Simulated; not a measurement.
# Energy ranking of Ge2F3 structures

The calculation used DFT PBE, scalar-relativistic, plane waves, PAW. All cells share a 420 eV cutoff and Γ-centred k meshes spaced at most about 0.3 Å⁻¹ (about 0.25 or finer for metals, 2π included). No spin polarisation.

Energies over the elements count from the elements' standard structures at the same level (F₂ as a molecule), with no fitted energy shifts.

All energies are static (0 K, no zero-point motion). The comparison covers the computed candidates alone. For metals, differences of a few meV/atom aren't resolved. Weakly bound directions are ill-defined at this level, which has no dispersion term (P4mm, Fmmm, R32, R-3m, P6/mmm), and this can change margins and order among such cells. In P4mm, Fmmm, R32, R-3m, Pm-3m and others an odd number of electrons in the primitive cell allows no gap without spin; a larger cell or a magnetic state could open one. A magnetic state wasn't ruled out in cells without spin, among them P4mm, Fmmm, R32, R-3m, Pm-3m and others.

Invented guesses were relaxed alike, and ends that match in structure were merged. ΔE counts from the first row. Coordination counts F atoms around Ge (those within 1.25 times the shortest such distance or 1.15 times the sum of covalent radii, 1.27 where that leaves under three; a plus sign parts nearer from farther groups; the shortest distance is added where it exceeds 1.18 times the sum of covalent radii; a slash parts the counts of unlike sites). The ends were matched against large subsets of the Crystallography Open Database and the Materials Project, so a missing match doesn't prove that a structure is unreported.

| # | reached from | type and space group | atoms | Å³/atom | coordination | ΔE (meV/atom) | gap on mesh (eV) | in databases |
| --- | --- | --- | --- | --- | --- | --- | --- | --- |
| 1 | Cu3Te2 type (P4mm) | P4mm (No. 99) | 5 | 19.2 | Ge 1/4 | 0 | 0.00 | no match |
| 2 | random cell | Fmmm (No. 69) | 5 | 22.1 | Ge 3 from 2.1 Å | 40 | 0.00 | no match |
| 3 | Ni3S2 type (R32) | R32 (No. 155) | 5 | 20.5 | Ge 3 | 148 | 0.00 | no match |
| 4 | tetradymite type (R-3m) | tetradymite, R-3m (No. 166) | 5 | 16.7 | Ge 3+3 from 2.3 Å | 225 | 0.00 | no match |
| 5 | random cell | Pm-3m (No. 221) | 5 | 17.1 | Ge 6 from 2.2 Å/12 from 3.1 Å | 357 | 0.00 | no match |
| 6 | random cell | Cmmm (No. 65) | 5 | 15.4 | Ge 4 from 2.3 Å | 365 | 0.00 | no match |
| 7 | random cell | P6/mmm (No. 191) | 5 | 20.4 | Ge 6 from 2.6 Å | 950 | 0.00 | no match |

The lowest: Space group P4mm (No. 99), tetragonal, a = 3.544 Å, c = 7.660 Å. Around Ge on its first site lies 1 F at 1.82 Å; around Ge on its second site lie 4 F at 2.03 Å; F on a site of symmetry 2mm is surrounded by 2 Ge at 2.03 Å and 4 F at 2.51 Å; F on a site of symmetry 4mm has 1 Ge at 1.82 Å. Its energy over the elements is −1.56 eV/atom. It lies below the elements, which doesn't yet make it stable against other compounds or structures. An observed structure of this formula, if there is one, may be missing.

Space group P4mm (No. 99). a = 3.544 Å, b = 3.544 Å, c = 7.660 Å, α = 90.00°, β = 90.00°, γ = 90.00°
| atom | site | symmetry | x | y | z |
| --- | --- | --- | --- | --- | --- |
| Ge | 1a | 4mm | 0.0000 | 0.0000 | 0.6572 |
| Ge | 1b | 4mm | 0.5000 | 0.5000 | 0.1516 |
| F | 2c | 2mm. | 0.5000 | 0.0000 | 0.0211 |
| F | 1a | 4mm | 0.0000 | 0.0000 | 0.4190 |

The second: Space group Fmmm (No. 69), orthorhombic, a = 5.571 Å, b = 7.493 Å, c = 10.582 Å. Ge has 3 F at 2.09–2.13 Å; F on a site of symmetry mm2 is surrounded by 2 Ge at 2.09 Å; F on a site of symmetry mmm has 2 Ge at 2.13 Å. Counting F atoms around Ge, the first has Ge 1/4 and the second has Ge 3 from 2.1 Å. Cells relaxed within their symmetry can be saddle points. Some structure types and database cells were kept out of the candidates from the start, so a known form may be missing.
